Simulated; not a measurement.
## Piezoelectric tensor of BAs

The calculation used an electronic-structure code, DFT PBE, scalar-relativistic, plane waves, PAW. Plane waves to 420 eV; Γ-centred k mesh 12×12×12; fixed occupations. No spin polarisation.

Equilibrium structure at this level:
```
CELL_PARAMETERS angstrom
1.69454 0.97834 8.37569
-1.69454 0.97834 8.37569
0.00000 -1.95668 8.37569
ATOMIC_POSITIONS crystal
B 0.76420 0.76420 0.76420
B 0.54131 0.54131 0.54131
B 0.31936 0.31936 0.31936
As 0.68064 0.68064 0.68064
As 0.23587 0.23587 0.23587
As 0.45863 0.45863 0.45863
```

It was reached by relaxing an invented guess, and it needn't be the stable form of this composition.

Question: Give the relaxed-ion proper piezoelectric stress tensor e_iJ (C/m², Voigt columns xx yy zz yz xz xy).

Answer:
```
x    0.000  0.000  0.000  0.000 -0.107 -0.043
y   -0.043  0.043  0.000 -0.107  0.000  0.000
z   -0.132 -0.132  0.273  0.000  0.000  0.000
```
Signs follow the orientation of the cell as given.

Question: With the elastic constants (GPa, Voigt order)
C11 = 315.4, C12 = 51.3, C13 = 26.2, C14 = 6.8, C22 = 315.4, C23 = 26.2, C24 = -6.8, C33 = 346.6, C44 = 109.2, C55 = 109.2, C56 = 6.8, C66 = 132.0 GPa; the others vanish.
find the strain coefficients d = e·C⁻¹ (pC/N).

Answer:
```
x    0.00  0.00  0.00  0.00 -0.96 -0.28
y   -0.14  0.14  0.00 -0.96  0.00  0.00
z   -0.42 -0.42  0.85  0.00  0.00  0.00
```

The PBE elastic-constant run behind this (6 atoms in its input) took 18 min of wall time on 4 threads of Arm Neoverse V1, with a peak memory of 2.1 GiB. Launch command: `dft run input.yaml --threads 4 --pin off --max-ram 8192MiB --backend cpu --events-out ev --progress --plain --runs-dir out`. The host was shared, and the program was a development build.
